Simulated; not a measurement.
Single point with r2SCAN, no spin polarisation. Cutoff 500 eV, PAW datasets, 4×4×4 Γ-centred k mesh, cold filling (width 0.0394 eV).

Computed maps in the lattice plane spanned by b (left to right, 8.00 Å, 24 points from zero) and c (bottom to top, 8.00 Å, 24 points from zero), 60° apart, at height 0.250 along a. The fields are smooth PAW ones with compensation charges, not the true ones near nuclei.

Valence density. Digits on a logarithmic scale: 0 up to 0.03 e/Å³, each further digit a factor of 1.6, 9 from 1.3 e/Å³ up:
```
344554321001234554433333
456676542101245676654333
456888764211246788765433
457899986421246899987543
356899997531135799998653
346799999742124799999764
334689999753113579999864
323578999753101357999875
311356787753100135778765
310134566543100013456654
210012344432100001234443
211211222221111111112222
123443211111123333211111
135666531001234555432100
246788764201245777754210
146888886411246799976421
136886688631246899998642
225786068752235799999753
213688668863124689999864
311468888864113578999875
310246788764201356788865
310013566653100134667664
321111234432111123455554
333332211211223333334443
```

ELF. Ten even steps from '0' (0.00) to '9' (0.89):
```
135788620000268875311111
257788984000489887752111
266667898400489876666211
266644678820288764466621
156631257860068752136651
037641626772027762614673
115764226785005876224675
202787656776101677656787
400488877786200268777888
500058998875100015788998
200002688862000000268886
000000024420001210002442
014664100000025665200000
048999840000267878762000
169999996100488777788400
069987899600488766678840
049970079940289752257982
018980008981069862626896
204997007994028874114788
500699878996005886434688
400069999996000477666677
200004899984000025766675
100000146641000001356653
012452000100025421012221
```

Task: The cell is Cs2PtI6. Which atoms lie within 0.2 Å of this plane, and where (fractions of b and c)?

Result: Cs at (0.25, 0.25), I at (0.24, 0.76), I at (0.76, 0.76), I at (0.76, 0.24). The whole cell:
```xyz
9
Lattice="0.0000 5.6591 5.6591 5.6591 0.0000 5.6591 5.6591 5.6591 0.0000" Properties=species:S:1:pos:R:3 pbc="T T T"
Cs    2.8296    2.8296    2.8296
Cs    8.4887    8.4887    8.4887
I     5.6591    5.6591    2.7073
I     5.6591    5.6591    8.6109
I     2.7073    5.6591    5.6591
I     8.6109    5.6591    5.6591
I     5.6591    2.7073    5.6591
I     5.6591    8.6109    5.6591
Pt    0.0000    0.0000    0.0000
```

Origin: a known structure type with other elements, at an estimated volume, so it need not be a known compound.

The run behind this (9 atoms in its input) took 90 s of wall time on one thread (processor not recorded). The program was a development build.
